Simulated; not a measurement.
# Hf3Te2, before and after

The guess for Hf3Te2 was made by a generator: random cell by space group and Wyckoff sites (P4/mmm, No. 123). Its size is a rough estimate.

start.cif

```cif
data_structure
_symmetry_space_group_name_H-M 'P 1'
_symmetry_Int_Tables_number 1
_cell_length_a 4.0376
_cell_length_b 4.0376
_cell_length_c 7.4975
_cell_angle_alpha 90.000
_cell_angle_beta 90.000
_cell_angle_gamma 90.000
_cell_volume 122.23
loop_
_atom_site_label
_atom_site_type_symbol
_atom_site_fract_x
_atom_site_fract_y
_atom_site_fract_z
_atom_site_occupancy
Hf1 Hf 0.00000 0.00000 0.00000 1
Hf2 Hf 0.00000 0.50000 0.50000 1
Hf3 Hf 0.50000 0.00000 0.50000 1
Te1 Te 0.00000 0.00000 0.66607 1
Te2 Te 0.00000 0.00000 0.33393 1
```

Computed with an electronic-structure code, DFT PBE, scalar-relativistic, plane waves, PAW. Cutoff 420 eV, Gaussian smearing, Γ-centred meshes. Cell and atoms relax first on a coarse mesh and then on a finer one. In between, the cell is made exact in the group found at 0.06 Å. In metals the finer mesh still leaves noise of several meV/atom or more. The steps can't lower the symmetry of their start. No spin polarisation.

end.cif

```cif
data_structure
_symmetry_space_group_name_H-M 'P 1'
_symmetry_Int_Tables_number 1
_cell_length_a 4.0126
_cell_length_b 4.0126
_cell_length_c 10.0596
_cell_angle_alpha 90.000
_cell_angle_beta 90.000
_cell_angle_gamma 90.000
_cell_volume 161.97
loop_
_atom_site_label
_atom_site_type_symbol
_atom_site_fract_x
_atom_site_fract_y
_atom_site_fract_z
_atom_site_occupancy
Hf1 Hf 0.00000 0.00000 0.00000 1
Hf2 Hf 0.00000 0.50000 0.50000 1
Hf3 Hf 0.50000 0.00000 0.50000 1
Te1 Te 0.00000 0.00000 0.71893 1
Te2 Te 0.00000 0.00000 0.28107 1
```

The symmetry stays P4/mmm (No. 123). The volume per atom grows by 32.5 %, from 24.4 to 32.4 Å³. The shortest distance goes from 2.37 Å (Hf–Te) to 2.83 Å (Hf–Te). The ratio c/a of the conventional cell changes by a factor of 1.35. The energy falls by about 3.1 eV/atom (the start's value is from the coarse mesh).

- Volume per atom: 32.39 Å³
- Density: 8.11 g/cm³
- Formation energy: +0.32 eV/atom
- Gap on the 10×10×4 mesh of the 5-atom cell: 0 eV (a metal)

Energies over the elements count from the elements' standard structures at the same level, with no fitted energy shifts. A positive value: parting into the elements would lower its energy.

The last run used Gaussian smearing of 0.10 eV. These runs have no spin–orbit coupling, which can matter for Hf and Te. The reference form of Te is held partly by dispersion forces, which this level lacks. Symmetry constrained the relaxation, so the result can be a saddle point. In all, the 3 runs took 5.2 min on 1 thread of Arm Neoverse V1, with other jobs on the host. Another cell of Hf3Te2 relaxed alike, in P-3m1, lies 0.37 eV/atom lower, so this cell isn't the stable form at this level.
